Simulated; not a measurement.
# Charge transition levels of As started on a Ga site in zincblende GaAs

Supercell of 64 atoms (a = 11.320 Å, b = 11.320 Å, c = 11.320 Å, α = 90.00°, β = 90.00°, γ = 90.00°), the single k point (¼, ¼, ¼) without its symmetry partners, the program with PAW and plane waves, without spin–orbit coupling. Each charge state was relaxed with PBEsol; other functionals are single points on PBEsol atoms; where several starts ran, each row takes the lowest. The valence top and gap of the host come from its small cell on a dense mesh, with the band extrema sought between the mesh points, lined up by the mean potential. Energies hold the monopole and alignment terms (assumed dielectric constant 12.9) and put the Fermi level at the host's valence top.

Measured values that the calculation tries to reproduce:

- GaAs: 0.82 eV; EL2 (As_Ga antisite related) electron trap, DLTS thermal activation energy; Thermal activation energy of trap emission, not a directly measured equilibrium level; doped device layer; EL2 assignment made by comparison with literature (Gallium arsenide solar cells grown at rates exceeding 300 µm h−1 by hydride vapor phase epitaxy, 2019)

PBEsol (host gap 0.42 eV):

| charge | energy less that of q = +3 (eV) | moment (μB) | nearest atoms to the placed atom or the middle of the vacant sites (Å) |
| --- | --- | --- | --- |
| +3* | 0.000 | 0.4 | As 2.49, As 2.49, As 2.49, As 2.49 |
| +2 | -0.790 | 0 (no spin) | As 2.49, As 2.49, As 2.49, As 2.49 |
| +1 | -0.853 | 1.0 | As 2.51, As 2.54, As 2.54, As 2.54 |
| 0 | -0.619 | 0 (no spin) | As 2.54, As 2.57, As 2.57, As 2.57 |
| −1* | 0.616 | 0.8 | As 2.54, As 2.58, As 2.58, As 2.58 |
| −2* | 2.062 | 0.0 | As 2.55, As 2.59, As 2.59, As 2.59 |

(1) Where do the PBEsol transition levels lie? A level (q/q′) is [E(q′) − E(q)]/(q − q′).

r²SCAN (host gap 0.99 eV):

| charge | energy less that of q = +2 (eV) | moment (μB) | nearest atoms to the placed atom or the middle of the vacant sites (Å) |
| --- | --- | --- | --- |
| +2 | 0.000 | 0 (no spin) | As 2.49, As 2.49, As 2.49, As 2.49 |
| +1 | 0.125 | 1.0 | As 2.51, As 2.54, As 2.54, As 2.54 |
| 0 | 0.650 | 0 (no spin) | As 2.54, As 2.57, As 2.57, As 2.57 |
| −1* | 2.308 | 1.0 | As 2.54, As 2.58, As 2.58, As 2.58 |

(2) Where do the r²SCAN transition levels lie? A level (q/q′) is [E(q′) − E(q)]/(q − q′).

* the charge sits partly or wholly in a band of the host, so this cell can't place a level with this state, and a match or miss with it says little.

A level within a few tenths of an eV of an edge may be shallow, or near the edge only because that functional's gap is too small. A cell of this size at one k point can't place a shallow carrier.

By PBEsol the host's top filled band at this k point lies 0.24 eV below the valence top and its lowest empty band 0.61 eV above the conduction edge. By r²SCAN the host's top filled band at this k point lies 0.25 eV below the valence top and its lowest empty band 0.50 eV above the conduction edge. A charge in those bands shifts the levels by as much, and the point-charge term doesn't apply to it.

A level outside the gap means that one of its two charge states isn't stable for a Fermi level in the gap, in this cell.

Results:

(1) Among the charges computed, from the valence top: (+3/+2) at -0.79 eV (with a starred state), below the gap; (+2/+1) at -0.06 eV, below the gap; (+1/0) at 0.23 eV; (0/−1) at 1.23 eV (with a starred state), above the gap; (−1/−2) at 1.45 eV (with a starred state), above the gap.

(2) Among the charges computed, from the valence top: (+2/+1) at 0.12 eV; (+1/0) at 0.53 eV; (0/−1) at 1.66 eV (with a starred state), above the gap.

Against the measurements:

| level of theory | level | counted | calculated (eV) | measured (eV) | miss (eV) | wall time of one state, shared host |
| --- | --- | --- | --- | --- | --- | --- |
| PBEsol | (+1/0) | below this functional's conduction edge | 0.19 | 0.82 | -0.63 | 13 s on NVIDIA GB300 (relaxation) |
| r²SCAN | (+1/0) | below this functional's conduction edge | 0.46 | 0.82 | -0.36 | 17 s on NVIDIA GB300 |

Temperature, zero-point motion and, unless named, spin–orbit coupling are missing from the calculation, and the cell is finite; a miss isn't the functional's alone. A depth counted from an edge carries the error of the functional's gap, so a match can rest on a cancellation.

Arsenic on the gallium site brings two more valence electrons than the host needs for bonding, which makes it a double donor. In r²SCAN the (+1/0) level, at 0.53 eV, falls near mid-gap, as expected for the EL2-related antisite. The electrons enter a symmetric a₁ state that is antibonding between the antisite and its arsenic neighbours. This explains why the listed As–As distances grow from 2.49 Å at +2 to 2.54–2.57 Å in the neutral state; the moment of 1.0 μB at +1 fits single occupation.

A singly degenerate a₁ state gives no first-order Jahn–Teller drive, so the slight inequality of these distances probably reflects the unsymmetrised k-point sampling. The second donor level is known to lie well inside the lower half of the gap, whereas here it comes out close to the valence edge or below it. This suggests a valence edge placed too high relative to the defect state, perhaps with a residual finite-cell error. EL2's optically induced metastability, which involves displacement of the arsenic atom towards an interstitial position, remains untested.
